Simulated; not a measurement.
Computed with DFT PBE, scalar-relativistic, plane waves, PAW. All cells share a 420 eV cutoff and Γ-centred k meshes spaced at most about 0.3 Å⁻¹ (2π included). No spin polarisation.

These are static total energies at zero pressure.

Compare these two cells of CaPtC₆N₆, each relaxed at this level.

1.

```xyz
14
Lattice="0.0000 5.7499 5.7499 5.7499 0.0000 5.7499 5.7499 5.7499 0.0000" Properties=species:S:1:pos:R:3 pbc="T T T"
Ca    0.0000    0.0000    0.0000
Pt    5.7499    5.7499    5.7499
C     2.5993    5.7499    5.7499
C     5.7499    2.5993    5.7499
C     5.7499    5.7499    2.5993
C     8.9004    5.7499    5.7499
C     5.7499    8.9004    5.7499
C     5.7499    5.7499    8.9004
N     3.7673    5.7499    5.7499
N     5.7499    3.7673    5.7499
N     5.7499    5.7499    3.7673
N     7.7325    5.7499    5.7499
N     5.7499    7.7325    5.7499
N     5.7499    5.7499    7.7325
```

2.

```xyz
14
Lattice="0.0000 5.6381 5.6381 5.6381 0.0000 5.6381 5.6381 5.6381 0.0000" Properties=species:S:1:pos:R:3 pbc="T T T"
Ca    5.6381    5.6381    5.6381
Pt    0.0000    0.0000    0.0000
C     2.0185    5.6381    5.6381
C     5.6381    2.0185    5.6381
C     5.6381    5.6381    2.0185
C     9.2577    5.6381    5.6381
C     5.6381    9.2577    5.6381
C     5.6381    5.6381    9.2577
N     3.1793    5.6381    5.6381
N     5.6381    3.1793    5.6381
N     5.6381    5.6381    3.1793
N     8.0969    5.6381    5.6381
N     5.6381    8.0969    5.6381
N     5.6381    5.6381    8.0969
```

Question: Which arrangement of the elements on these sites is preferred, and by what margin?

Answer: Cell 2 is lower, by 0.38 eV/atom. The two share one framework of sites and differ in which element sits where. Cell 1 has space group Fm-3m (No. 225), 27.2 Å³/atom and a gap of 4.26 eV on its mesh; cell 2 has space group Fm-3m (No. 225), 25.6 Å³/atom and a gap of 5.64 eV. The shortest distance is 1.17 Å (C–N) in cell 1 and 1.16 Å (C–N) in cell 2. The denser one is the lower, and pressure would at first widen the difference. Even the lower one lies +0.03 eV/atom against the reference forms of the elements (uncorrected), a margin that errors in the energy of the gaseous reference can exceed. In cell 1, Ca is surrounded by 6 C at 2.60 Å; Pt has 6 N at 1.98 Å; C is surrounded by 1 N at 1.17 Å and 1 Ca at 2.60 Å; N is surrounded by 1 C at 1.17 Å and 1 Pt at 1.98 Å. In cell 2, Ca is surrounded by 6 N at 2.46 Å; around Pt lie 6 C at 2.02 Å; C has 1 N at 1.16 Å and 1 Pt at 2.02 Å; N is surrounded by 1 C at 1.16 Å and 1 Ca at 2.46 Å. Both come from invented guesses.

Spin–orbit coupling, which can matter for Pt, is left out. Kohn–Sham gaps at this level usually fall short of measured ones. Cells relaxed within their symmetry can be saddle points.
